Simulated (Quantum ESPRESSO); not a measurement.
A calculation with Quantum ESPRESSO 7.5 of GaAs (native input, structure typed inline):

Contents of pw.in:

```
&CONTROL
  calculation = 'scf'
  prefix = 'pwscf'
  outdir = './tmp'
  pseudo_dir = './pseudo'
  tprnfor = .true.
  tstress = .true.
  disk_io = 'nowf'
/
&SYSTEM
  ibrav = 0
  nat = 2
  ntyp = 2
  ecutwfc = 70
  ecutrho = 560
  nbnd = 15
  occupations = 'smearing'
  smearing = 'fd'
  degauss = 0.00367493
/
&ELECTRONS
  conv_thr = 4d-10
  electron_maxstep = 120
  mixing_beta = 0.5
/
ATOMIC_SPECIES
Ga    69.7230 Ga.pbe-dn-kjpaw_psl.1.0.0.UPF
As    74.9216 As.pbe-n-rrkjus_psl.0.2.UPF
CELL_PARAMETERS angstrom
   5.4563277200    0.0000000000    0.0000000000
   0.0000000000    2.4542578700    2.0771624700
   0.0000000000   -2.4542578700    2.0771624700
ATOMIC_POSITIONS crystal
Ga     0.0000000000    0.1380064600    0.1380064600
As     0.0000000000    0.6942999900    0.6942999900
K_POINTS automatic
5 8 8 0 0 0
```

Potentials or basis: SSSP 1.3 efficiency PBE.

The run is started by

```console
$ OMP_NUM_THREADS=1 pw.x -in pw.in > pw.out
```

The cell was built by a generator and needn't be a form met in nature.

Q: Write the same calculation in another form: ASE script, structure from a POSCAR.

A: As run:

Contents of run.py:

```python
import numpy as np
from ase.calculators.espresso import Espresso, EspressoProfile
from ase.io import read

atoms = read('POSCAR')

input_data = {
    'control': {'calculation': 'scf', 'prefix': 'pwscf', 'outdir': './tmp', 'tprnfor': True, 'tstress': True, 'disk_io': 'nowf'},
    'system': {'ecutwfc': 70.0, 'ecutrho': 560.0, 'nbnd': 15, 'occupations': 'smearing', 'smearing': 'fd', 'degauss': 0.00367493},
    'electrons': {'conv_thr': 4e-10, 'electron_maxstep': 120, 'mixing_beta': 0.5},
}
pseudopotentials = {'As': 'As.pbe-n-rrkjus_psl.0.2.UPF', 'Ga': 'Ga.pbe-dn-kjpaw_psl.1.0.0.UPF'}
profile = EspressoProfile(command='pw.x', pseudo_dir='pseudo')
dft = Espresso(profile=profile, input_data=input_data, pseudopotentials=pseudopotentials, kpts=(5, 8, 8), koffset=(0, 0, 0))
atoms.calc = dft

print(f'energy {atoms.get_potential_energy():.8f} eV')
print('forces (eV/A)')
print(np.round(atoms.get_forces(), 6))
print('stress (eV/A^3, Voigt)')
print(np.round(atoms.get_stress(), 8))
print(f'Fermi level {dft.get_fermi_level():.4f} eV')
```

POSCAR

```
GaAs
1.0
    5.4563277200      0.0000000000      0.0000000000
    0.0000000000      2.4542578700      2.0771624700
    0.0000000000     -2.4542578700      2.0771624700
Ga As
1 1
Direct
    0.0000000000      0.1380064600      0.1380064600
    0.0000000000      0.6942999900      0.6942999900
```

Potentials or basis: SSSP 1.3 efficiency PBE.

Command:

```sh
$ OMP_NUM_THREADS=1 python run.py
```

Both were run:

|  | native input, structure typed inline | ASE script, structure from a POSCAR |
| --- | --- | --- |
| Pressure | 39.1 GPa | 39.1 GPa |
| Largest force | 12.829 eV/Å | 12.829 eV/Å |
| Band gap on the k mesh | none (metal or under the smearing width) | none (metal or under the smearing width) |

Keys that steer only the numerical path or the files written may differ.

Caveat: the pressure on the cell as given is tens of GPa; this functional lacks dispersion, which binds the layers, so the pressure and a relaxed spacing across them are unreliable; forces of over 1 eV/Å show positions far from the minimum, so gaps and moduli don't describe the material at rest.

Run times: two timed runs behind this (PBE single point; inputs of 2 atoms) needed 2.7 min of wall time each, on one thread of Intel Xeon Platinum 8259CL (Skylake/Cascade Lake). The hosts were shared, so the times are rough.
